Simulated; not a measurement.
# Photoemission of Si(111) with CH3, part 2 of 4

Aim: core-level components, unfolded bands and work function of Si(111) with CH3.

DFT, PBE, plane-wave PAW, default files, scalar-relativistic.

So far, gap on the k-mesh (eV): step 2 (relaxing the atoms) 1.08.

## 3. Layer-resolved bands, DOS and potential

The main run: bands along the zone's path, each state's share in the top and middle regions, the DOS and the planar potential. The cell holds 4 small cells, so the bands are unfolded.

Input file input.yaml:

```yaml
crystal:
  lattice:
    - [7.6791796437, 0.0, 0.0]
    - [3.8395898218, 6.6503646517, 0.0]
    - [0.0, 0.0, 24.6937769138]
  atoms:
    - { symbol: H, position: [0.1216183681, 0.0210441114, 0.723906225] }
    - { symbol: H, position: [0.8574582281, 0.1215693239, 0.7239164363] }
    - { symbol: H, position: [0.0210951684, 0.85740759, 0.7239151968] }
    - { symbol: H, position: [0.6216183681, 0.0210441114, 0.723906225] }
    - { symbol: H, position: [0.3574582281, 0.1215693239, 0.7239164363] }
    - { symbol: H, position: [0.5210951684, 0.85740759, 0.7239151968] }
    - { symbol: H, position: [0.1216183681, 0.5210441114, 0.723906225] }
    - { symbol: H, position: [0.8574582281, 0.6215693239, 0.7239164363] }
    - { symbol: H, position: [0.0210951684, 0.35740759, 0.7239151968] }
    - { symbol: H, position: [0.6216183681, 0.5210441114, 0.723906225] }
    - { symbol: H, position: [0.3574582281, 0.6215693239, 0.7239164363] }
    - { symbol: H, position: [0.5210951684, 0.35740759, 0.7239151968] }
    - { symbol: C, position: [4.86201e-05, 6.7044e-06, 0.708008716] }
    - { symbol: C, position: [0.5000486201, 6.7044e-06, 0.708008716] }
    - { symbol: C, position: [4.86201e-05, 0.5000067044, 0.708008716] }
    - { symbol: C, position: [0.5000486201, 0.5000067044, 0.708008716] }
    - { symbol: Si, position: [2.49387e-05, 4.1481e-06, 0.6303624527] }
    - { symbol: Si, position: [0.5000249387, 4.1481e-06, 0.6303624527] }
    - { symbol: Si, position: [2.49387e-05, 0.5000041481, 0.6303624527] }
    - { symbol: Si, position: [0.5000249387, 0.5000041481, 0.6303624527] }
    - { symbol: Si, position: [0.8333568204, 0.333337016, 0.5978702905] }
    - { symbol: Si, position: [0.3333568204, 0.333337016, 0.5978702905] }
    - { symbol: Si, position: [0.8333568204, 0.833337016, 0.5978702905] }
    - { symbol: Si, position: [0.3333568204, 0.833337016, 0.5978702905] }
    - { symbol: Si, position: [0.8333495896, 0.3333347156, 0.5022540688] }
    - { symbol: Si, position: [0.3333495896, 0.3333347156, 0.5022540688] }
    - { symbol: Si, position: [0.8333495896, 0.8333347156, 0.5022540688] }
    - { symbol: Si, position: [0.3333495896, 0.8333347156, 0.5022540688] }
    - { symbol: Si, position: [0.1666812441, 0.1666677565, 0.469931234] }
    - { symbol: Si, position: [0.6666812441, 0.1666677565, 0.469931234] }
    - { symbol: Si, position: [0.1666812441, 0.6666677565, 0.469931234] }
    - { symbol: Si, position: [0.6666812441, 0.6666677565, 0.469931234] }
    - { symbol: Si, position: [0.166666667, 0.166666667, 0.374335324] }
    - { symbol: Si, position: [0.666666667, 0.166666667, 0.374335324] }
    - { symbol: Si, position: [0.166666667, 0.666666667, 0.374335324] }
    - { symbol: Si, position: [0.666666667, 0.666666667, 0.374335324] }
    - { symbol: Si, position: [0.0, 0.0, 0.342596438] }
    - { symbol: Si, position: [0.5, 0.0, 0.342596438] }
    - { symbol: Si, position: [0.0, 0.5, 0.342596438] }
    - { symbol: Si, position: [0.5, 0.5, 0.342596438] }
    - { symbol: H, position: [0.0, 0.0, 0.28347223] }
    - { symbol: H, position: [0.5, 0.0, 0.28347223] }
    - { symbol: H, position: [0.0, 0.5, 0.28347223] }
    - { symbol: H, position: [0.5, 0.5, 0.28347223] }
kpoints:
  mp_grid: { grid: [3, 3, 1] }
scf:
  occupations: { method: fermi_dirac, width: 0.02 }
  n_extra_bands: 37
hamiltonian:
  xc: pbe
  pseudopotentials: { kind: paw }
output:
  forces: true
  write_potential: true
  volumetric_format: []
  dos:
    projected:
      site_lists:
        adsorbate: [12, 0, 1, 2, 13, 3, 4, 5, 14, 6, 7, 8, 15, 9, 10, 11]
        layer_1: [16, 17, 18, 19]
        layer_2: [20, 21, 22, 23]
        layer_3: [24, 25, 26, 27]
        middle: [28, 29, 30, 31]
        other_layers: [32, 33, 34, 35, 36, 37, 38, 39, 40, 41, 42, 43]
    de: 0.05
    e_range: [-30, 12]
    method: { smearing: { sigma: 0.12, scheme: gaussian } }
  eigenstates:
    kpoints:
      - [0.33333333, -0.33333333, 0.0]
      - [0.25, -0.375, 0.0]
      - [0.16666667, -0.41666667, 0.0]
      - [0.08333333, -0.45833333, 0.0]
      - [0.0, 0.5, 0.0]
      - [-0.08333333, 0.45833333, 0.0]
      # [... 29 more points ...]
      - [0.25, 0.5, 0.0]
      - [0.29166667, -0.41666667, 0.0]
    e_range: [-8.0, 6.0]
    unfold:
      supercell_matrix: [[2, 0, 0], [0, 2, 0], [0, 0, 1]]
      layers:
        axis: 3
        edges: [0.121488, 0.387675, 0.393892, 0.613497, 0.614114, 0.885897]
efield:
  axis: 3
  dipole_correction: true
```

Command:

```sh
dft run input.yaml --threads 4 --pin off --max-ram 11264MiB --backend cpu --events-out ev --progress --plain --runs-dir out
```

Numbers of over 12 decimals in the logs are rounded to 6 here.

The program printed:

```text
[...]
Crystal: 44 atoms, lattice volume = 1261.095 Å³
Basis set: ecut = 420 eV, 24641 PW (Γ), exchange–correlation on 108×108×360 points (8 copies of the dense FFT grid, shifted against one another)
Bands: 101, of which v1, the nominal top of the filled ones, is band 64 counted from 1 (63 counted from 0)
Symmetry: 4 space group operations
[...]
k-points: 5 of 9 (time reversal used)
[...]
SCF iter   1: F=—  HF=-16519.579243 eV  |F-HF|=—  |Δ(HF+E_count)|=         —  Δρ=2.35e-3  dr2=6.78e-1  ethr=1.77e-3  p=0.200 e·Å  D=2.87e-2 V/Å  ΔV_dip=-0.71 eV  dr2_dipole=6.90e-5  V_vac-E_F(+/−)=3.00/3.69 eV  ⟨swp⟩=9.0  Hψ=3080  notcnv=0  defer=32
[...]
SCF iter   9: F=-16519.486292 eV  HF=-16519.486292 eV  |F-HF|=2.21e-8  |Δ(HF+E_count)|=   6.27e-7  Δρ=2.79e-6  dr2=9.63e-8  ethr=7.81e-11  p=0.230 e·Å  D=3.30e-2 V/Å  ΔV_dip=-0.81 eV  dr2_dipole=7.31e-10  V_vac-E_F(+/−)=3.30/4.11 eV  ⟨swp⟩=20.0  Hψ=5083  notcnv=0
SCF 1 converged in 9 iterations: F = -16519.486292 eV  dr2 = 9.63e-8
[...]
NSCF: frozen V_eff on 37 k-points
efield: sawtooth ramp at fractional position 0.9537 (kept from the solve that this one continues, or follows in the run), width 0.1000; the density the first Hamiltonian is built on has a dipole p = 0.230 e·Å; the dipole correction subtracts the counter field D = 3.30e-2 V/Å, which shifts the + side's vacuum level by -0.81 eV against the − side's; the planar-averaged density in the ramp window peaks in size at 4.3e-6 e/Å³
[...]
SCF converged after 9 iterations
Free energy (F): -16519.486292 eV
[...]
Internal energy: -16519.486292 eV  (E = F + TS)
E sigma→0 (E₀):  -16519.486292 eV
Fermi energy:    0.793649 eV
Dipole field:    D = 0.032984 V/Å  (p = 0.229872 e·Å, saw-weighted, corrected)
Work function:   Φ+ = 3.2963 eV   Φ− = 4.1108 eV
[...]
--- Forces (eV/Å), atoms counted from 1 ---
  atom   1  H      0.00220340     0.00076534     0.00009240
  atom   2  H     -0.00185121     0.00155009     0.00007919
  atom   3  H     -0.00051283    -0.00233571     0.00009251
  atom   4  H      0.00220340     0.00076534     0.00009240
  atom   5  H     -0.00185121     0.00155009     0.00007919
  atom   6  H     -0.00051283    -0.00233571     0.00009251
  atom   7  H      0.00220340     0.00076534     0.00009240
  atom   8  H     -0.00185121     0.00155009     0.00007919
  atom   9  H     -0.00051283    -0.00233571     0.00009251
  atom  10  H      0.00220340     0.00076534     0.00009240
  atom  11  H     -0.00185121     0.00155009     0.00007919
  atom  12  H     -0.00051283    -0.00233571     0.00009251
  atom  13  C      0.00001778    -0.00000198     0.00031203
  atom  14  C      0.00001778    -0.00000198     0.00031203
  atom  15  C      0.00001778    -0.00000198     0.00031203
  atom  16  C      0.00001778    -0.00000198     0.00031203
  atom  17  Si     0.00000977    -0.00000826    -0.00017557
  atom  18  Si     0.00000977    -0.00000826    -0.00017557
  atom  19  Si     0.00000977    -0.00000826    -0.00017557
  atom  20  Si     0.00000977    -0.00000826    -0.00017557
  atom  21  Si    -0.00000124     0.00000810     0.00070788
  atom  22  Si    -0.00000124     0.00000810     0.00070788
  atom  23  Si    -0.00000124     0.00000810     0.00070788
  atom  24  Si    -0.00000124     0.00000810     0.00070788
  atom  25  Si    -0.00003037    -0.00000336     0.00013329
  atom  26  Si    -0.00003037    -0.00000336     0.00013329
  atom  27  Si    -0.00003037    -0.00000336     0.00013329
  atom  28  Si    -0.00003037    -0.00000336     0.00013329
  atom  29  Si     0.00002139     0.00001129     0.00013206
  atom  30  Si     0.00002139     0.00001129     0.00013206
  atom  31  Si     0.00002139     0.00001129     0.00013206
  atom  32  Si     0.00002139     0.00001129     0.00013206
  atom  33  Si     0.00015330     0.00001244    -0.07579831
  atom  34  Si     0.00015330     0.00001244    -0.07579831
  atom  35  Si     0.00015330     0.00001244    -0.07579831
  atom  36  Si     0.00015330     0.00001244    -0.07579831
  atom  37  Si    -0.00004798    -0.00000383     0.85050587
  atom  38  Si    -0.00004798    -0.00000383     0.85050587
  atom  39  Si    -0.00004798    -0.00000383     0.85050587
  atom  40  Si    -0.00004798    -0.00000383     0.85050587
  atom  41  H      0.00004394     0.00000333    -0.77619539
  atom  42  H      0.00004394     0.00000333    -0.77619539
  atom  43  H      0.00004394     0.00000333    -0.77619539
  atom  44  H      0.00004394     0.00000333    -0.77619539
  max |Σ_I F_I| component: 4.56e-4 eV/Å
--- Band table (eV; the first three rows and the last of 5) ---
  k-point 0: bands = [... 60 lower, -0.1701, -0.1701, 0.2567, 0.2567, 1.3387, 1.3387, 1.3387, 1.9404, ... 33 higher]
  k-point 1: bands = [... 60 lower, -1.0525, -0.7742, -0.6631, -0.1419, 1.4916, 2.0891, 2.2596, 2.2632, ... 33 higher]
  k-point 2: bands = [... 60 lower, -1.0525, -0.7741, -0.6631, -0.1419, 1.4917, 2.0891, 2.2592, 2.2634, ... 33 higher]
  k-point 4: bands = [... 60 lower, -1.6218, -0.9568, -0.9567, -0.9566, 2.6113, 2.8195, 2.8196, 2.8197, ... 33 higher]
```

Run time: 5 min. Hardware: 4 threads of Arm Neoverse V2, shared host; peak memory 5.2 GiB; 20 min of CPU time.

Numbers from this step:

```yaml
fermi_energy: 0.7936 eV
zero_of_energy: valence-band maximum
share_of_occupied_states_in_no_projected_shell: 0.0102 of the occupied states in the window
upper_vacuum_level_less_the_lowest_empty_level_kohn_sham_affinity: 2.752 eV
```

A(k,E), total over k along the path and E. Zero: valence-band maximum.

Ten even steps from '0' (0.09 eV⁻¹) to '9' (5.95 eV⁻¹), each cell a mean:
```
443577864563334784444322112444
011357776578788755322333333310
001222456789998633322222234200
332223345665555543221111134333
333322122244444433234322331233
000000000002321112222344431100
000000000000000000122222100000
000000000000100000000000000000
000000000013432100000000000000
000000001345665321100000000000
000000124466556543322111000000
001122244553224554444333321000
322113433410001333233344333223
223455433200000132222223343322
334442332111111113322222234433
555433322111111112232222334455
333211210000000001212222222333
100012111111211111121000000001
001222334455555543333211110000
223333222211111122223332222222
344333322211111222332233334443
332321000000000000013333333233
```
Columns: k along the path (Å⁻¹) from 0 to 2.58; rows upwards: E (eV) from -7.16 to 4.64.

A(k,E), top over k along the path and E. Zero: valence-band maximum.

Ten even steps from '0' (0.02 eV⁻¹) to '9' (2.49 eV⁻¹), each cell a mean:
```
222345532221112232233211101222
001124454333333433321111111100
000111234455565422211111112000
110011122222332321110000011111
111110011222122211111111110011
000000000001210001111122110000
000000000000000000000000000000
000000000000000000000000000000
000000000001211000000000000000
000000000122222110000000000000
000000012222112211111000000000
000000122211011211121111110000
111001211100000111001111111111
111222111000000011111100111111
222211111000000001111111112222
333222111111111111112222222233
111100100000000000111111111111
000011111223333221111000000000
011223467899999976655433321110
334455455321111345333444444443
445445421111111112443222233444
444321000000000000013433334344
```
Columns: k along the path (Å⁻¹) from 0 to 2.58; rows upwards: E (eV) from -7.16 to 4.64.

A(k,E), middle over k along the path and E. Zero: valence-band maximum.

Ten even steps from '0' (0.05 eV⁻¹) to '9' (2.68 eV⁻¹), each cell a mean:
```
433577763442123573333322112444
001357776567677755322333433310
012333456789998633432222345310
443234456776556543331111246544
544432222345455433335433342345
000000000012331123323445542100
000000000000100000123333200000
000000000000100000000011000000
000000000013542100000000000000
000000001356665322100000000000
000001234577787643332211100000
001222355664235665544433321100
443224544420001334344444444344
334566434200000133333344444433
233442332110001113222233344332
444433222111111112222112223444
333211210000000001211111111333
110012100000000000121000000001
000121111111111111112100000000
112211000000000000012221111111
222111211111111111211223333322
221221000000000000002222222222
```
Columns: k along the path (Å⁻¹) from 0 to 2.58; rows upwards: E (eV) from -7.16 to 4.64.

A(k,E), bottom over k along the path and E. Zero: valence-band maximum.

Ten even steps from '_' (0.02 eV⁻¹) to '@' (1.80 eV⁻¹), each cell a mean:
```
++==--==++**##**++****--::--==%%%%++====--::::......::====++
__....--==++++++++++%%@@@@@@@@%%++==::::::::--------==--..__
____......::--++++**####%%%%**==::::::::......::::--==..____
::::......::::--==++++======++==--::::::....__....----::::::
::::::::............::======--------::::----::::--::....::::
______________________..::..____....::::----====--::..______
______________________________________............__________
____________________________________________________________
____________________..::==--::..____________________________
________________..::==**##**++--::..________________________
____________..::====++++====++++==--::::........____________
______......::========::..::--====--======----::::..________
..........::==------..______..::--::::::::----------::......
..::::--==++--::--..__________..--::::....::::::::----::::..
::----====::::==::................----::..........::====--::
******========......................----::::::::::----++****
==------::....______________________....----------------====
__________..__________________________..____________________
________....::......................::....__________________
____....::....________________________..::..________________
::::::......::::::::::::..::::::::::::::..::::::::::::::::::
............____________________________..::::..............
```
Columns: k along the path (Å⁻¹) from 0 to 2.58; rows upwards: E (eV) from -7.16 to 4.64.

Peaks of A(k,E) at the labelled points: for each region the eleven nearest the zero at most, each over 6 % of that point's highest, less those above the energy where the solved bands run out; weight and spread sum the levels within three half widths or 0.3 eV, so near peaks share levels. Peaks of the spectral function, the first 40 of 111 rows:

| point | weight on | E (eV) | A (1/eV) | weight near the peak | rms spread of levels (eV) |
| --- | --- | --- | --- | --- | --- |
| K | total | -6.64 | 3.898 | 3 | 0.119 |
| K | total | -5.86 | 1.962 | 1 | 0 |
| K | total | -4.36 | 2.267 | 3 | 0.256 |
| K | total | -3.78 | 3.823 | 4 | 0.29 |
| K | total | -3.04 | 2.215 | 2 | 0.286 |
| K | total | -2.26 | 3.339 | 2 | 0.03 |
| K | total | 2.58 | 3.901 | 3 | 0.115 |
| K | total | 4.6 | 4.617 | 3 | 0.043 |
| K | top | -6.66 | 1.956 | 1.466 | 0.111 |
| K | top | -5.86 | 1.338 | 0.747 | 0 |
| K | top | -3.72 | 1.069 | 0.739 | 0.095 |
| K | top | -3.04 | 0.659 | 0.61 | 0.286 |
| K | top | -2.24 | 0.581 | 0.33 | 0.025 |
| K | top | 2.58 | 0.627 | 0.47 | 0.115 |
| K | top | 4.6 | 1.207 | 0.785 | 0.042 |
| K | middle | -6.78 | 1.237 | 1.047 | 0.13 |
| K | middle | -5.86 | 0.528 | 0.246 | - |
| K | middle | -4.36 | 1.334 | 1.402 | 0.288 |
| K | middle | -3.76 | 1.429 | 0.933 | 0.11 |
| K | middle | -3.02 | 1.001 | 0.694 | 0.272 |
| K | middle | -2.26 | 2.115 | 1.299 | 0.03 |
| K | middle | 2.56 | 2.276 | 1.823 | 0.119 |
| K | middle | 4.58 | 1.78 | 1.152 | 0.044 |
| K | bottom | -6.6 | 0.723 | 0.464 | 0.046 |
| K | bottom | -3.92 | 1.538 | 1.455 | 0.245 |
| K | bottom | -3.04 | 0.532 | 0.665 | 0.268 |
| K | bottom | -2.28 | 0.622 | 0.355 | 0.026 |
| K | bottom | 2.58 | 0.921 | 0.651 | 0.1 |
| K | bottom | 4.6 | 1.55 | 1.005 | 0.041 |
| Γ | total | -3.46 | 1.735 | 1 | 0 |
| Γ | total | -1.28 | 2.432 | 3 | 0.216 |
| Γ | total | -0.86 | 4.224 | 5 | 0.335 |
| Γ | total | -0.42 | 4.463 | 6 | 0.354 |
| Γ | total | -0.02 | 4.084 | 4 | 0.213 |
| Γ | total | 2.04 | 2.817 | 3 | 0.277 |
| Γ | total | 2.4 | 2.747 | 2 | 0.188 |
| Γ | total | 3.12 | 6.093 | 7 | 0.248 |
| Γ | total | 3.6 | 8.239 | 8 | 0.264 |
| Γ | total | 4.22 | 2.767 | 2 | 0.245 |
| Γ | top | -6.5 | 0.34 | 0.155 | 0 |

The DOS has structure finer than the step of the table below, so its rows give means over 0.5 eV, whole bins alone (the curve runs from -15.6 to 4.41 eV). Peaks (eV: height): total -5.59: 28.5, -2.29: 27.0, 3.41: 28.3, 4.21: 50.1; Si 3p -2.89: 20.8, -2.29: 24.4, -1.69: 24.1, 4.21: 23.3; Si 3s -9.59: 12.0, -8.89: 11.6, -8.19: 7.98, -6.39: 7.54; C 2p -6.89: 4.75, -6.29: 5.04, -5.59: 12.8, -3.59: 3.61; H 1s -13.19: 5.79, -6.29: 3.85, -5.59: 7.85, -3.99: 2.88.

DOS against E, zero at the valence-band maximum; means over each step; values in states/eV/cell:

| E (eV) | total | Si 3p | Si 3s | C 2p | H 1s | C 2s |
| --- | --- | --- | --- | --- | --- | --- |
| -14.5 | 0 | 0 | 0 | 0 | 0 | 0 |
| -14.0 | 0.487 | 0.0264 | 0.0447 | 6.5e-4 | 0.175 | 0.231 |
| -13.5 | 7.90 | 0.464 | 0.575 | 0.0210 | 2.82 | 3.90 |
| -13.0 | 7.61 | 0.433 | 0.438 | 0.0131 | 2.71 | 3.92 |
| -12.5 | 0.00212 | 1.2e-4 | 1.1e-4 | 0 | 7.5e-4 | 0.00111 |
| -12.0 | 0.00981 | 6.2e-4 | 0.00883 | 5.2e-5 | 2.0e-4 | 4.7e-5 |
| -11.5 | 1.41 | 0.182 | 1.18 | 0.00695 | 0.0266 | 0.00625 |
| -11.0 | 2.24 | 0.374 | 1.77 | 0.0159 | 0.0486 | 0.0121 |
| -10.5 | 7.06 | 1.66 | 5.04 | 0.0762 | 0.189 | 0.0458 |
| -10.0 | 4.53 | 1.14 | 3.07 | 0.0900 | 0.166 | 0.0371 |
| -9.5 | 11.1 | 2.96 | 7.61 | 0.166 | 0.282 | 0.0543 |
| -9.0 | 10.9 | 3.03 | 6.99 | 0.284 | 0.463 | 0.0578 |
| -8.5 | 4.69 | 1.40 | 2.95 | 0.120 | 0.170 | 0.0156 |
| -8.0 | 6.04 | 1.76 | 3.50 | 0.223 | 0.495 | 0.0225 |
| -7.5 | 4.85 | 1.61 | 2.36 | 0.514 | 0.309 | 0.0170 |
| -7.0 | 10.6 | 3.07 | 3.07 | 2.63 | 1.71 | 0.0110 |
| -6.5 | 19.4 | 6.64 | 5.44 | 3.88 | 3.17 | 0.0306 |
| -6.0 | 12.2 | 3.00 | 2.45 | 3.97 | 2.65 | 0.0227 |
| -5.5 | 20.1 | 3.31 | 2.62 | 8.58 | 5.35 | 0.0213 |
| -5.0 | 6.89 | 2.25 | 1.38 | 1.94 | 1.25 | 6.4e-4 |
| -4.5 | 3.17 | 1.96 | 0.623 | 0.280 | 0.265 | 0.00243 |
| -4.0 | 14.8 | 10.9 | 0.733 | 1.22 | 1.76 | 0.0196 |
| -3.5 | 18.0 | 12.3 | 1.61 | 2.47 | 1.38 | 0.0723 |
| -3.0 | 17.0 | 14.6 | 0.555 | 0.971 | 0.738 | 0.0387 |
| -2.5 | 16.6 | 14.5 | 0.744 | 0.632 | 0.521 | 0.0357 |
| -2.0 | 17.0 | 15.5 | 0.640 | 0.296 | 0.342 | 0.0214 |
| -1.5 | 17.5 | 15.7 | 0.537 | 0.446 | 0.533 | 0.0671 |
| -1.0 | 9.04 | 8.44 | 0.0788 | 0.148 | 0.211 | 0.0254 |
| -0.5 | 3.58 | 3.47 | 1.4e-5 | 0.00717 | 0.0228 | 3.3e-5 |
| 0.0 | 1.15 | 1.11 | 0 | 0.00193 | 0.00747 | 0 |
| 0.5 | 0.00947 | 0.00852 | 3.6e-4 | 1.6e-5 | 6.0e-5 | 0 |
| 1.0 | 2.72 | 1.52 | 0.747 | 0.0143 | 0.0319 | 0.0141 |
| 1.5 | 3.95 | 2.13 | 1.07 | 0.0383 | 0.0634 | 0.0339 |
| 2.0 | 13.9 | 7.55 | 3.55 | 0.196 | 0.342 | 0.164 |
| 2.5 | 15.3 | 8.33 | 3.38 | 0.211 | 0.465 | 0.223 |
| 3.0 | 20.6 | 11.0 | 3.64 | 0.256 | 0.834 | 0.444 |
| 3.5 | 23.1 | 13.4 | 2.31 | 0.288 | 1.22 | 0.452 |
| 4.0 | 24.4 | 11.8 | 2.67 | 0.313 | 1.16 | 0.265 |

Sums over each group's atoms; a table of it gives point samples, which can step over narrow peaks. DOS of the group against E, zero at the valence-band maximum; 7 of 14 lines; values in states/eV:

| E (eV) | other layers: Si 3p | adsorbate: C 2p | layer 2: Si 3p | middle: Si 3p | layer 3: Si 3p | layer 1: Si 3p | other layers: Si 3s |
| --- | --- | --- | --- | --- | --- | --- | --- |
| -15 | 0 | 0 | 0 | 0 | 0 | 0 | 0 |
| -14 | 0 | 5.2e-5 | 0.00112 | 5.5e-5 | 1.8e-4 | 0.00477 | 0 |
| -13 | 0 | 0.0108 | 0.0731 | 2.5e-4 | 0.00131 | 0.316 | 0 |
| -12 | 0 | 0 | 0 | 0 | 0 | 0 | 3.0e-5 |
| -11 | 0.0770 | 0.0115 | 0.0281 | 0.0548 | 0.0508 | 0.0382 | 0.443 |
| -10 | 0.401 | 0.0960 | 0.169 | 0.190 | 0.159 | 0.224 | 1.38 |
| -9 | 1.29 | 0.345 | 0.587 | 0.611 | 0.506 | 0.823 | 3.44 |
| -8 | 0.729 | 0.198 | 0.324 | 0.122 | 0.335 | 0.150 | 1.43 |
| -7 | 0.520 | 2.91 | 0.690 | 0.596 | 0.186 | 0.839 | 0.771 |
| -6 | 0.628 | 3.64 | 0.278 | 0.672 | 0.716 | 0.510 | 0.499 |
| -5 | 0.560 | 1.58 | 0.166 | 0.675 | 0.753 | 0.445 | 0.234 |
| -4 | 7.68 | 0.896 | 1.39 | 0.859 | 0.808 | 1.34 | 0.216 |
| -3 | 5.36 | 0.886 | 2.90 | 2.38 | 2.43 | 2.33 | 0.220 |
| -2 | 4.53 | 0.236 | 2.70 | 2.37 | 2.53 | 1.98 | 0.213 |
| -1 | 3.35 | 0.108 | 1.95 | 1.32 | 1.31 | 1.61 | 0.0195 |
| 0 | 0.321 | 0.00204 | 0.181 | 0.240 | 0.221 | 0.265 | 0 |
| 1 | 0.319 | 0.0112 | 0.173 | 0.386 | 0.359 | 0.234 | 0.170 |
| 2 | 2.70 | 0.231 | 1.35 | 1.66 | 1.62 | 1.46 | 1.29 |
| 3 | 3.04 | 0.215 | 1.63 | 2.33 | 2.40 | 1.76 | 1.08 |
| 4 | 3.04 | 0.309 | 1.72 | 2.22 | 1.81 | 1.40 | 0.758 |

[end of part 2 of 4]

[Logs are printed without paths, hosts, clocks, repeated set-up lines and the standing remarks that a program may print on its own settings, such as how far it seeks lower states.]

[Hosts, paths, dates, database ids (printed as entryN), source tags and the programs' standing remarks are cut or masked in the printed files.]

[Maps of the electrostatic potential energy from the program leave out the sawtooth potential of an applied field or a dipole correction, so their vacuum need not be flat; work functions include it.]
